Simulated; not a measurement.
Below is a relaxed structure of La₂O. The cell was found from a proposed guess, not taken from experiment.

These are results of DFT PBE, scalar-relativistic, plane waves, PAW, not measurements. Cutoff 420 eV, Γ-centred mesh, Gaussian smearing, no spin polarisation.

```yaml
crystal:
  lattice:
    - [-2.54457, 2.54457, 5.64267]
    - [2.54457, -2.54457, 5.64267]
    - [2.54457, 2.54457, -5.64267]
  atoms:
    - { symbol: La, position: [0.76419, 0.76419, 0.00000] }
    - { symbol: La, position: [0.23581, 0.23581, 0.00000] }
    - { symbol: La, position: [0.51419, 0.01419, 0.50000] }
    - { symbol: La, position: [0.98581, 0.48581, 0.50000] }
    - { symbol: O, position: [0.75000, 0.25000, 0.50000] }
    - { symbol: O, position: [0.00000, 0.00000, 0.00000] }
```

Energies over the elements count from the elements' standard structures at the same level (O₂ as a molecule), with no fitted energy shifts.

**Question.** What space group does it have?

**Answer.** I4_1/amd (No. 141), the anti-anatase type. Conventional cell: a = 5.089 Å, c = 11.285 Å. La has 3 O at 2.55–2.66 Å, 10 La at 3.57–3.80 Å and 2 La at 4.04 Å; O has 6 La at 2.55–2.66 Å.

**Question.** How far does it lie from the elements in energy?

**Answer.** −1.83 eV/atom.

**Question.** Is it a metal?

**Answer.** Yes, bands cross the Fermi level on the 8×8×8 mesh.

The last run used an 8×8×8 mesh for its 6-atom cell and Gaussian smearing of 0.10 eV. A structure relaxed within its symmetry needn't be a true minimum. Another cell of the same search, in P4/mmm, lies 14 meV/atom lower, so this cell isn't the stable form at this level.

Cost: 3 of the runs behind this (PBE cell relaxation; inputs of 3 to 6 atoms) needed 15 to 90 s of wall time each, on one thread of Intel Xeon 6975P-C (Granite Rapids). Launch command: `dft run input.yaml --threads 1 --pin off --max-ram 2560MiB --backend cpu --events-out ev --progress --plain --runs-dir out`. The hosts were shared with other jobs. The program was a development build.
